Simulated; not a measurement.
An ordered 4-atom cell of AlGaN2 on the zincblende lattice (R3m) (r2SCAN geometry), in the program:

```cif
data_structure
_symmetry_space_group_name_H-M 'R3m:H'
_symmetry_Int_Tables_number 160
_cell_length_a 3.1354
_cell_length_b 3.1354
_cell_length_c 15.3605
_cell_angle_alpha 90.000
_cell_angle_beta 90.000
_cell_angle_gamma 120.000
_cell_volume 130.78
loop_
_atom_site_label
_atom_site_type_symbol
_atom_site_symmetry_multiplicity
_atom_site_Wyckoff_symbol
_atom_site_fract_x
_atom_site_fract_y
_atom_site_fract_z
_atom_site_occupancy
Al1 Al 3 a 0.66667 0.33333 0.33308 1
Ga1 Ga 3 a 0.33333 0.66667 0.16687 1
N1 N 3 a 0.33333 0.66667 0.29432 1
N2 N 3 a 0.00000 0.00000 0.12240 1
```

G0W0@PBE with 239 empty bands, a screening cutoff of 180 eV and a 6×6×6 mesh (PAW, contour deformation) gives 4.091 eV over the mesh points, from a PBE gap of 2.711 eV; it sums over 252 bands with 233 plane waves in the screening and a wave cutoff of 420 eV. G0W0 values are finite-basis, finite-mesh values. (Calculated; spin-unpolarised; the phase may be known or hypothetical.)

Q: Estimate the gap with potentials of the kind norm-conserving.

A: 4.135 eV (+0.044 eV), from a Kohn-Sham gap of 2.727 eV.

Q: Estimate the gap with frequency model Godby-Needs pole.

A: 4.052 eV (-0.039 eV), from a Kohn-Sham gap of 2.711 eV.

Q: Estimate the gap with starting point r2SCAN.

A: 4.365 eV (+0.274 eV), from a Kohn-Sham gap of 3.213 eV.

With a shallow d shell on the cation, G0W0 converges slowly in bands and cutoff, so these values are in doubt.

Timing: 4 timed runs behind this (inputs of 4 atoms) took 92 s to 2.2 min of wall time each, on one NVIDIA H100 GPU, with 2 threads of AMD EPYC 7R13 (Zen 3). The hosts were shared, so the times are rough. The program was a development build.
